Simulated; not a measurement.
All numbers below come from DFT PBE, scalar-relativistic, plane waves, PAW, and for the lanthanide a 4f-in-core norm-conserving potential. All cells share a 660 eV cutoff and Γ-centred k meshes spaced at most about 0.3 Å⁻¹ (about 0.25 or finer for metals, 2π included). No spin polarisation.

Each guess is relaxed in cell and atoms at zero pressure, on a coarse mesh first where it starts far from rest and then on a converged one. The steps can't lower the symmetry of the start, but it can rise. Energies are static (0 K, no zero-point motion).

Two unrelaxed guesses for Pr2F:

Guess 1.

Space group Fm-3m (No. 225). a = 7.123 Å, b = 7.123 Å, c = 7.123 Å, α = 90.00°, β = 90.00°, γ = 90.00°
```json
{"atom": "Pr", "site": "8c", "symmetry": "-43m", "x": "0.2500", "y": "0.7500", "z": "0.7500"}
{"atom": "F", "site": "4a", "symmetry": "m-3m", "x": "0.0000", "y": "0.0000", "z": "0.0000"}
```

Guess 2.

Space group I4/mcm (No. 140). a = 7.180 Å, b = 7.180 Å, c = 5.833 Å, α = 90.00°, β = 90.00°, γ = 90.00°
```json
{"atom": "Pr", "site": "8h", "symmetry": "m.2m", "x": "0.1602", "y": "0.6602", "z": "0.0000"}
{"atom": "F", "site": "4a", "symmetry": "422", "x": "0.0000", "y": "0.0000", "z": "0.2500"}
```

Question: Where do they end, and which end is lower?

Answer: Guess 2 ends lower, by 0.39 eV/atom. Guess 1: Fm-3m at 30.1 Å³/atom → Fm-3m (anti-fluorite type) at 25.1 Å³/atom; Guess 2: I4/mcm at 25.1 Å³/atom → I4/mcm at 24.2 Å³/atom. Counting F atoms around Pr (those within 1.25 times the shortest such distance or 1.15 times the sum of covalent radii, 1.27 where that leaves under three), the end of guess 1 and the end of guess 2 both have Pr 4. End of guess 1. Conventional cell: a = 6.704 Å. Around Pr lie 4 F at 2.90 Å and 6 Pr at 3.35 Å; F has 8 Pr at 2.90 Å. End of guess 2. Conventional cell: a = 7.003 Å, c = 5.930 Å. Around Pr lie 4 F at 3.01 Å, 1 Pr at 3.22 Å, 2 Pr at 3.43 Å and 8 Pr at 3.71–3.74 Å; around F lie 2 F at 2.96 Å and 8 Pr at 3.01 Å.

Ends held by symmetry can be saddle points. Neither end is the lowest form computed: that has the cuprite type, space group Pn-3m (No. 224) and lies 0.35 eV/atom below the better end. In Fm-3m an odd number of valence electrons (the lanthanide is held trivalent, its 4f shell in the core) allows no gap without spin; another valence of the lanthanide, a larger cell or a magnetic state could open one. Some structure types and database cells were kept out of the candidates from the start, so a known form may be missing.

The lanthanide is trivalent by construction, without f bands, f moments or other valences.
